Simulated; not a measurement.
Structure: an ordered 8-atom cell of Zn4Te3O on the zincblende lattice (P-43m), at its r2SCAN minimum. The symmetry is P-43m (No. 215, cubic); conventional cell a = 5.724 Å, 23.45 Å³ an atom. O is surrounded by 4 Zn at 2.08 Å; Zn is surrounded by 1 O at 2.08 Å and 3 Te at 2.64 Å; Te is surrounded by 4 Zn at 2.64 Å.

```xyz
8
Lattice="5.7243 0.0000 0.0000 0.0000 5.7243 0.0000 0.0000 0.0000 5.7243" Properties=species:S:1:pos:R:3 pbc="T T T"
O     0.0000    0.0000    0.0000
Zn    4.5242    4.5242    4.5242
Te    2.8621    2.8621    0.0000
Zn    1.2001    1.2001    4.5242
Te    2.8621    0.0000    2.8621
Zn    1.2001    4.5242    1.2001
Te    0.0000    2.8621    2.8621
Zn    4.5242    1.2001    1.2001
```

The questions ask for values computed with an electronic-structure code on this geometry. Note: simulated data, non-magnetic, for a generated structure that need not be the stable one.

Given (4×4×4 mesh): r2SCAN gives a gap of zero: filled and empty bands touch at R.

(1) How does the gap change from r2SCAN to PBE (4×4×4)?

(2) How does the gap change from r2SCAN to PBE+SOC (4×4×4)?

(3) What does HSE06 give for the gap (4×4×4 mesh)?

(4) What do these levels agree on?

Results:

(1) With PBE the bands overlap by 0.12 eV (counted from 1, band 51 peaks at R and band 52 bottoms out at R–X (0.20 of the way from R)): no gap.

(2) PBE+SOC gives no gap: the lowest nominally empty band dips 0.24 eV below the top of the last filled one (its bottom at R–X (0.20 of the way from R), the top at Γ), so the cell is a metal or semimetal at this level. Spin-orbit coupling itself accounts for -0.122 eV.

(3) The HSE06 gap is direct at R: 0.29 eV.

(4) The levels disagree on the kind of gap: direct with HSE06; zero gap with r2SCAN; no gap with PBE, PBE+SOC.

Only the levels marked +SOC include spin-orbit coupling.

The meshes of the hybrids are coarse, so their gaps aren't converged to the digits shown.

Run times: 6 timed runs behind this (inputs of 8 atoms) needed 4 s to 1.9 min of wall time each (median 25 s), on 2 threads of AMD EPYC 7R13 (Zen 3), plus one NVIDIA H100 GPU for 2 of the runs. Among them: r2SCAN single point, 9.8 s on 2 threads; PBE band structure, 16 s on 2 threads; PBE relaxation, 34 s on 2 threads; r2SCAN relaxation, 35 s on 2 threads; HSE06 single point, 1.9 min on one NVIDIA H100 GPU, with 2 threads. This isn't a like-for-like benchmark. The hosts were shared, so the times are rough. The program was a development build.
